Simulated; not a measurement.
An input:

```yaml
crystal:
  lattice:
    - [2.6973043733, 0.0, 0.0]
    - [0.0, 2.6973043733, 0.0]
    - [0.0, 0.0, 2.6973043733]
  atoms:
    - { symbol: Fe, position: [0.0, 0.0, 0.0], spin: -1.887 }
    - { symbol: Fe, position: [0.5, 0.5, 0.5], spin: -1.887 }
hamiltonian:
  xc: lda
  pseudopotentials:
    kind: paw
    paw:
      Fe: "pseudopotentials/Fe.paw"
basis:
  ecutwfc: 420
  fft_grid_basis: typed
kpoints:
  mp_grid: { grid: [19, 19, 19], shift: [0, 0, 0] }
magnetization:
  spin_polarized: true
scf:
  occupations: { method: fermi_dirac, width: 0.05 }
output:
  stress: true
```

Terminal output

```
Warning: the record states the generating functional pbe (its physics header spells it `PBE`), which answers neither for hamiltonian.xc's functional nor for the lda family's — results may be inconsistent (PPs are generated against a specific XC)
Engine: dft, aarch64-unknown-linux-gnu
Pseudopotentials: kind: paw
Pseudopotential: Fe, paw, valence charge 16, recommended cutoff 420 eV (normal) 
Functional definition: SPW92
  exchange = slater_x
  correlation = pw_c
Crystal: 2 atoms, lattice volume = 19.624 Å³
Basis set: ecut = 420 eV, 389 PW (Γ)
Bands: 22, of which v1, the nominal top of the filled ones, is band 16 counted from 1 (15 counted from 0)
Symmetry: 96 space group operations
Space group: Im-3m (ITA 229), of the structure as read, at distance tolerance 2.7e-5 Å
Magnetic group: BNS 229.140 (UNI 1642), of the structure as read, at distance tolerance 2.7e-5 Å
k-points: 220 of 6859
Non-local potential: Fe, projectors of the file, l = 0: 3, l = 1: 2, l = 2: 3, l = 3: 1
PAW form: soft (Blöchl's): semilocal exchange-correlation on the pseudo side does not see the compensation charge
PAW frozen core: Fe, regenerated for the run's functional, and the local potential with it (the file was generated under x = pbe(κ = 0.804, μ = 0.2195149727645171), c = pbe(β = 0.06672455060314922))
PAW one-centre angular grid: Fe, 590 points (default); XC on 64 Gauss nodes
Initial density: superposition of atomic densities (chi_scale 0.1, normalization cell)
Starting moments: Σ|m| = 3.774 μB on 2 of 2 sites
Initial wavefunctions: pseudopotential atomic-orbital guess
Functional: x = slater, c = lda
SCF iter   1: F=—  HF=-8839.850587 eV  |F-HF|=—  |Δ(HF+E_count)|=         —  Δρ=1.07e-1 (↑1.07e-1 ↓8.71e-2)  dr2=4.23e0  dr2_m=1.52e-1  M=-3.414 μB ∫|m|=3.425 μB  β_m=0.30  ethr=3.10e-3  ⟨swp⟩=5.1  Hψ=36898  notcnv=0
Mixer restart at iter 1: flushing history
SCF iter   2: F=—  HF=-8838.404123 eV  |F-HF|=—  |Δ(HF+E_count)|=    1.45e0  Δρ=6.60e-2 (↑6.60e-2 ↓1.47e-2)  dr2=5.83e-1  dr2_m=2.19e-1  M=-3.709 μB ∫|m|=3.735 μB  β_m=0.39  ethr=3.10e-3  ⟨swp⟩=3.2  Hψ=20535  notcnv=0  defer=305
SCF iter   3: F=—  HF=-8839.055532 eV  |F-HF|=—  |Δ(HF+E_count)|=   6.51e-1  Δρ=3.16e-2 (↑2.44e-2 ↓3.16e-2)  dr2=8.71e-3  dr2_m=1.36e-1  M=-3.829 μB ∫|m|=3.879 μB  β_m=0.65  ethr=1.82e-3  ⟨swp⟩=2.0  Hψ=13523  notcnv=0  defer=305
SCF iter   4: F=—  HF=-8839.732877 eV  |F-HF|=—  |Δ(HF+E_count)|=   6.77e-1  Δρ=2.25e-2 (↑3.42e-3 ↓2.25e-2)  dr2=5.60e-2  dr2_m=2.61e-2  M=-3.837 μB ∫|m|=3.906 μB  β_m=0.83  ethr=2.72e-5  ⟨swp⟩=3.0  Hψ=22748  notcnv=0  defer=312
SCF iter   5: F=—  HF=-8839.829591 eV  |F-HF|=—  |Δ(HF+E_count)|=   9.67e-2  Δρ=3.80e-3 (↑2.47e-3 ↓3.80e-3)  dr2=4.54e-3  dr2_m=1.27e-4  M=-3.778 μB ∫|m|=3.853 μB  β_m=0.77  ethr=2.72e-5  ⟨swp⟩=3.0  Hψ=22362  notcnv=0  defer=315
SCF iter   6: F=—  HF=-8839.828211 eV  |F-HF|=—  |Δ(HF+E_count)|=   1.38e-3  Δρ=4.28e-4 (↑4.28e-4 ↓3.36e-4)  dr2=5.38e-5  dr2_m=8.76e-7  M=-3.788 μB ∫|m|=3.863 μB  β_m=0.89  ethr=1.42e-5  ⟨swp⟩=1.5  Hψ=12606  notcnv=0  defer=309
SCF iter   7: F=—  HF=-8839.828253 eV  |F-HF|=—  |Δ(HF+E_count)|=   4.18e-5  Δρ=2.39e-5 (↑9.82e-6 ↓2.39e-5)  dr2=1.39e-7  dr2_m=1.15e-8  M=-3.789 μB ∫|m|=3.864 μB  β_m=0.87  ethr=1.68e-7  ⟨swp⟩=1.5  Hψ=11648  notcnv=0  defer=309
SCF iter   8: F=—  HF=-8839.828254 eV  |F-HF|=—  |Δ(HF+E_count)|=   1.13e-6  Δρ=1.87e-5 (↑1.54e-5 ↓1.87e-5)  dr2=1.42e-7  dr2_m=1.13e-9  M=-3.789 μB ∫|m|=3.865 μB  β_m=0.93  ethr=4.33e-10  ⟨swp⟩=2.1  Hψ=15519  notcnv=0  defer=309
SCF iter   9: F=—  HF=-8839.828254 eV  |F-HF|=—  |Δ(HF+E_count)|=   1.12e-7  Δρ=4.45e-6 (↑3.97e-6 ↓4.45e-6)  dr2=8.60e-9  dr2_m=1.01e-10  M=-3.789 μB ∫|m|=3.864 μB  β_m=0.91  ethr=4.33e-10  ⟨swp⟩=2.2  Hψ=13563  notcnv=0  defer=309
SCF iter  10: F=-8839.828254 eV  HF=-8839.828254 eV  |F-HF|=2.93e-9  |Δ(HF+E_count)|=   9.87e-9  Δρ=3.02e-6 (↑2.17e-6 ↓3.02e-6)  dr2=3.60e-9  dr2_m=4.82e-11  M=-3.789 μB ∫|m|=3.864 μB  ethr=2.69e-11  ⟨swp⟩=2.2  Hψ=30297  notcnv=0
SCF 1 converged in 10 iterations: F = -8839.828254 eV  dr2 = 3.60e-9
SCF converged after 10 iterations
Magnetization: -3.7888 μB (14.1056 up, 17.8944 down)
Absolute magnetization: 3.8645 μB (∫|ρ↑−ρ↓|, with the PAW one-centre terms)
Spin contamination: 0.0300 ħ² per cell (⟨S²⟩ above its minimum at these occupations)
Per-site moments (μB) at R_I (Å): [(-1.8873768367503556, 0.9635728199693744), (-1.8873768367503556, 0.9635728199693744)]
Free energy (F): -8839.828254 eV
Harris-Foulkes:  -8839.828254 eV  (|F-HF|=2.93e-9)
Internal energy: -8839.811776 eV  (E = F + TS)
E sigma→0 (E₀):  -8839.820015 eV
Entropy (-TS):   -0.016478 eV (-8.239 meV/atom)
Fermi energy:    21.837260 eV
--- Per-component energies (eV) ---
  E_band       = -323.860062
  E_kinetic    = 712.535433
  E_local      = -3771.603054  (includes V_loc(G=0)·N_el)
  E_nonlocal   = 441.751279
  E_hartree    = 1598.513202
  E_xc         = -238.107465
  E_vxc        = -308.233057  (∫ρ·V_xc dr)
  E_paw        = -2610.096094  (= ΣΔE_a)
  E_vpaw       = -595.334041  (= ΣTr[D̂ρ^β])
  E_aug_tail   = 0.001813  (compensation charges beyond the density's cutoff)
  E_ewald      = -4973.609962
  E_core_change = 0.803071  (= ΣΔE_core)
  E_smearing   = -0.016478  (= −TS)
  E_closure    = 0.000000  (closes the sum)
  Σ components = -8839.828254   (vs F -8839.828254, Δ=0.00e0)
--- Stress (GPa, compression-positive) ---
       17.109058      -0.000000      -0.000000
       -0.000000      17.109058       0.000000
        0.000000       0.000000      17.109058
  P = ⅓ Tr σ = 17.1091 GPa (171.091 kbar)
```

Cost: a run of the calculation behind this (2 atoms in its input) took 7.3 s of wall time on 4 threads (processor not recorded). The program was a development build.
